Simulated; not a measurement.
A 6-atom cell of SnGeO4 built on tetragonal HfO2 (relaxed group P-4m2) (it has left that coordination) at its r2SCAN geometry, run at 2 levels of theory. Values at 0 K without nuclear motion; no magnetic order is allowed, and the phase may be a hypothetical one.

The PBE+SOC input:
```yaml
crystal:
  lattice:
    - [3.3679668979, 0.0, 0.0]
    - [0.0, 3.3679668979, 0.0]
    - [0.0, 0.0, 5.6792315313]
  atoms:
    - { symbol: Sn, position: [0.5, 0.5, 0.5] }
    - { symbol: Ge, position: [0.0, 0.0, 0.0] }
    - { symbol: O, position: [0.5, 0.0, 0.6726541899] }
    - { symbol: O, position: [0.0, 0.5, 0.8594706985] }
    - { symbol: O, position: [0.0, 0.5, 0.3273458101] }
    - { symbol: O, position: [0.5, 0.0, 0.1405293015] }
kpoints:
  mp_grid: { grid: [8, 8, 4] }
  band_path:
    path:
      - [0.0, 0.0, 0.0]
      - [0.0, 0.5, 0.0]
      - [0.5, 0.5, 0.0]
      - [0.0, 0.0, 0.5]
      - [0.0, 0.5, 0.5]
      - [0.5, 0.5, 0.5]
    npoints: 1
hamiltonian:
  xc: pbe
scf:
  occupations: { method: fermi_dirac, width: 0.02 }
  n_extra_bands: 10
magnetization:
  noncollinear: true
  spin_orbit: true
output:
  forces: true
  stress: true
  eigenvalues: true
  write_density: true
  write_potential: true
  elf: true
  volumetric_format: npy
```

Main results, then, where recorded, the levels near the gap in eV from the Fermi energy (columns number the bands from 0), one row a point of the path (Γ, X, M, Z, R, A):
```
Crystal: 6 atoms, lattice volume = 64.421 Å³
Symmetry: 8 space group operations + 8 with time reversal
Magnetic group: BNS 115.284 (UNI 944)
```
```
Basis set: ecut = 420 eV, 1267 PW (Γ)
Bands: 62, of which v1, the nominal top of the filled ones, is band 52 counted from 1 (51 counted from 0)
k-points: 45 of 256 (time reversal used)
Free energy (F): -12589.220187 eV
Fermi energy:    10.119502 eV
--- Forces (eV/Å), atoms counted from 1 ---
  atom   1  Sn      0.00000      0.00000      0.00000
  atom   2  Ge      0.00000      0.00000      0.00000
  atom   3  O       0.00000      0.00000      0.38676
  atom   4  O       0.00000      0.00000    -0.32218
  atom   5  O       0.00000      0.00000    -0.38676
  atom   6  O       0.00000      0.00000      0.32218
--- Stress (GPa, compression-positive) ---
        9.130683       0.000000       0.000000
        0.000000       9.130683       0.000000
        0.000000       0.000000       7.505821
  P = ⅓ Tr σ = 8.5891 GPa (85.891 kbar)
```
```tsv
band_44	band_45	band_46	band_47	band_48	band_49	band_50	band_51	band_52	band_53	band_54	band_55	band_56	band_57
-2.469	-2.469	-0.851	-0.851	-0.623	-0.623	-0.612	-0.612	0.493	0.493	3.629	3.629	5.692	5.692
-1.572	-1.572	-1.549	-1.549	-1.509	-1.509	-1.450	-1.450	3.118	3.118	4.230	4.230	6.824	6.824
-1.532	-1.532	-1.524	-1.524	-1.080	-1.080	-0.495	-0.495	6.168	6.168	6.291	6.291	6.653	6.653
-1.953	-1.953	-1.948	-1.948	-0.617	-0.617	-0.615	-0.615	2.081	2.081	3.586	3.586	5.805	5.805
-1.806	-1.806	-1.686	-1.686	-1.655	-1.655	-1.528	-1.528	3.418	3.418	4.447	4.447	7.723	7.723
-1.778	-1.778	-1.730	-1.730	-1.575	-1.575	-0.895	-0.895	6.288	6.288	6.433	6.433	8.385	8.385
```

PBE+SOC gives an indirect gap of 0.99 eV, from M to Γ; the least direct gap is 1.10 eV at Γ.

PBE0. Against the first input these blocks differ (the band path and keys that only write files left aside):
```yaml
kpoints:
  mp_grid: { grid: [4, 4, 4] }
hamiltonian:
  xc: pbe0
scf:
  occupations: { method: fixed }
  n_extra_bands: 5
```
(magnetization left out)

```
Basis set: ecut = 420 eV, 1267 PW (Γ)
Bands: 31, of which v1, the nominal top of the filled ones, is band 26 counted from 1 (25 counted from 0)
k-points: 18 of 64 (time reversal used)
hybrid outer 1: dexx = +4.091e-2 eV, tail = 1.81e-4 eV
hybrid outer 2: dexx = +3.040e-6 eV, tail = 7.23e-8 eV, Δε = 3.39e-3 eV, ΔF = 1.02e-2 eV/Å
hybrid outer 3: dexx = +2.051e-9 eV, tail = 1.54e-9 eV, Δε = 9.36e-5 eV, ΔF = 2.00e-4 eV/Å
Free energy (F): -12590.822818 eV
Fermi energy:    7.974330 eV
--- Forces (eV/Å), atoms counted from 1 ---
  atom   1  Sn      0.00000      0.00000      0.00000
  atom   2  Ge      0.00000      0.00000      0.00000
  atom   3  O       0.00000      0.00000    -0.17794
  atom   4  O       0.00000      0.00000      0.12735
  atom   5  O       0.00000      0.00000      0.17794
  atom   6  O       0.00000      0.00000    -0.12735
--- Stress (GPa, compression-positive) ---
       -2.451272       0.000000       0.000000
        0.000000      -2.451272       0.000000
        0.000000       0.000000      -1.152129
  P = ⅓ Tr σ = -2.0182 GPa (-20.182 kbar)
```
```tsv
band_22	band_23	band_24	band_25	band_26	band_27	band_28
-2.044	-0.204	-0.134	-0.134	3.325	6.726	8.800
-1.222	-1.035	-0.969	-0.966	6.162	7.376	10.050
-1.003	-1.003	-0.507	0.000	9.683	9.720	9.842
-1.402	-1.402	-0.154	-0.154	4.997	6.596	8.880
-1.354	-1.350	-1.149	-0.969	6.491	7.620	10.922
-1.257	-1.231	-1.134	-0.497	9.852	9.897	11.835
```

PBE0 gives an indirect gap of 3.33 eV, from M to Γ; the least direct gap is 3.46 eV at Γ. The mean pressure at these positions is -2.0 GPa, compression counted positive. (The program warns that its thresholds are loose for a hybrid's stress.)

The hybrids run on coarser meshes, which limits their stresses and small splittings of levels.

Totals of different functionals, or with and without spin-orbit coupling, can't be compared.

Only the levels marked +SOC include spin-orbit coupling.

Run times: 5 timed runs behind this (inputs of 6 atoms) took 4.8 to 63 s of wall time each (median 22 s), on 4 threads of Arm Neoverse V2. Of these: PBE band structure, 4.8 s; r2SCAN relaxation, 22 s; PBE0 single point, 44 s; PBE relaxation, 63 s. Launch command: `dft run input.yaml --threads 4 --pin off --max-ram 6451MiB --backend cpu --events-out ev --progress --plain --runs-dir out`. The times give a sense of scale, and aren't a controlled comparison. The hosts were shared, so the times are rough. The program was a development build.
